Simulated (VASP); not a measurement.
A run of VASP 6.6.1 is set up as follows.

Contents of INCAR:

```
PREC     = Accurate       # precision mode
ENCUT    = 520            # plane-wave cutoff, eV
EDIFF    = 1E-7           # SCF threshold, eV
ISMEAR   = 0              # smearing method
SIGMA    = 0.1            # smearing width, eV
LREAL    = F              # projectors in reciprocal space
LASPH    = T              # aspherical terms in the spheres
NELM     = 100            # most SCF steps
ALGO     = Fast           # electronic algorithm
ISIF     = 2              # what is computed and relaxed
LWAVE    = F              # write WAVECAR
LCHARG   = T              # write CHGCAR
LDIPOL   = T            
IDIPOL   = 3            
DIPOL    = 0.5 0.5 0.294
GGA      = PE             # functional
LELF     = T              # ELF
LVHAR    = T            
LVACPOTAV= T            
NBANDS   = 20             # bands
```

The input KPOINTS:

```
Automatic mesh
0
Gamma
  10 10 1
```

The input POSCAR:

```
BiS2
1.0
    5.1300267729      0.0000000000      0.0000000000
    0.0000000000      5.1300267729      0.0000000000
    0.0000000000      0.0000000000     23.8000000000
Bi S
1 2
Direct
    0.0000000000      0.0000000000      0.2941176471
    0.0000000000      0.5000000000      0.2941176471
    0.5000000000      0.0000000000      0.2941176471
```

Potentials or basis: VASP PAW PBE potentials, release 64 (Bi_d, S).

Run with:

```bash
$ cat potpaw_PBE.64/Bi_d/POTCAR potpaw_PBE.64/S/POTCAR > POTCAR
$ mpirun -np 1 vasp_std > vasp.out
```

Q: Predict the work function of the lower face.

A: 5.47 eV.

Q: Predict the work function of the upper face.

A: 5.47 eV.

Q: Estimate the band gap on the k mesh.

A: None (metal or under the smearing width).

Caveat: spin-orbit coupling is left out, which moves the levels of the heavy elements.

Run time: the PBE single point behind this (3 atoms in its input) took 5.8 min of wall time on one MPI rank of Intel Xeon Platinum 8488C (Sapphire Rapids). The host was shared, so the time is rough.
